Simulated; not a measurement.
Formation energy of TiRu

```yaml
crystal:
  lattice:
    - [3.02088, 0.00000, 0.00000]
    - [0.00000, 3.02088, 0.00000]
    - [0.00000, 0.00000, 3.02088]
  atoms:
    - { symbol: Ti, position: [0.50000, 0.50000, 0.50000] }
    - { symbol: Ru, position: [0.00000, 0.00000, 0.00000] }
```

The cell comes from a relaxation on PAW files under the same functional, begun from a database entry that needn't be the ground state.

All numbers are LDA results (scalar-relativistic) from the program, with a Γ-centred 13×13×13 k mesh, Fermi–Dirac smearing of 0.05 eV, no spin polarisation. Methods: LAPW: all electrons, basis error target 0.5 meV/atom; PAW: frozen-core files, cutoff 420 eV.

The elements are taken as Ru hcp, Ti hcp, each relaxed on PAW files under the same functional and computed by the same method as the compound; zero-point and thermal terms are left out.

The PAW files were made under PBE.

(1) What is the formation energy by LAPW, and how far do the other methods lie from it?

(2) Give the LAPW value for one formula unit in kJ/mol.

## Answers

(1) -0.767 eV/atom; PAW 0.0 meV/atom. The compound is bound against these elements; other compounds of the system weren't compared.

(2) -0.767 eV/atom × 2 atoms × 96.485 kJ/(mol·eV) = -148.0 kJ/mol, at zero temperature and without zero-point motion.

Of two timed runs behind this (inputs of 2 atoms), the shorter took 3.7 s of wall time and the longer 44 s, on one thread of Arm Neoverse V1. Launch command: `dft run input.yaml --threads 1 --pin off --max-ram 2048MiB --backend cpu --events-out ev --progress --plain --runs-dir out`. The hosts were shared, and the program was a development build.
